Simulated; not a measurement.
The elements of this relaxed trial sheet are hidden behind letters. Only a and b repeat, and vacuum parts the sheet from its images along c.

```
lattice vectors (Å)
   4.7427    0.0000    0.0000
   0.0000    4.7427    0.0000
   0.0000    0.0000   28.8275
fractional positions
X 0.0000 0.0000 0.2602
Z 0.0000 0.5000 0.3113
Z 0.5000 0.0000 0.2090
```

Theory: DFT PBE, scalar-relativistic, plane waves, PAW. The final run on the 3-atom cell used 420 eV, a Γ-centred 6×6×1 mesh, 0.02 eV smearing and no spin polarisation.

| Item | Value |
| --- | --- |
| Layer group | p-4m2 (No. 59) |
| In-plane cell | a = 4.743 Å, b = 4.743 Å, γ = 90.0° |
| Area per atom | 7.50 Å² |
| Thickness between the outermost nuclei | 2.95 Å |
| Energy over the elements | −1.047 eV/atom |
| Gap on the 6×6×1 mesh of the 3-atom cell | 2.43 eV |

Energies are uncorrected and count from the elements' standard states at the same level.

**Question.** X is a p-block element of period 6 and Z is a p-block element of period 3. Which elements are they?

**Answer.** X = Pb, Z = Cl, so the formula is PbCl2. Pb at height 1.47 Å has 4 Cl at 2.79 Å; Cl at height 2.95 Å has 2 Pb at 2.79 Å. Other elements may fit the hints; this set was computed.

These runs have no spin–orbit coupling, which can matter for Pb. Kohn–Sham gaps at this level usually fall short of measured ones. The missing spin–orbit coupling can work the other way here. Symmetry constrained the relaxation, so the result can be a saddle point.

Timing: 5 of the runs behind this (inputs of 3 atoms; 2 unconverged or failed) lasted 18 s to 2.5 min of wall time each (median 81 s), on one thread of Arm Neoverse N1. For example: PBE single point, 18 s; PBE cell relaxation (2 runs), 69 to 93 s each. This isn't a like-for-like benchmark. The hosts were shared with other jobs. The program was a development build.
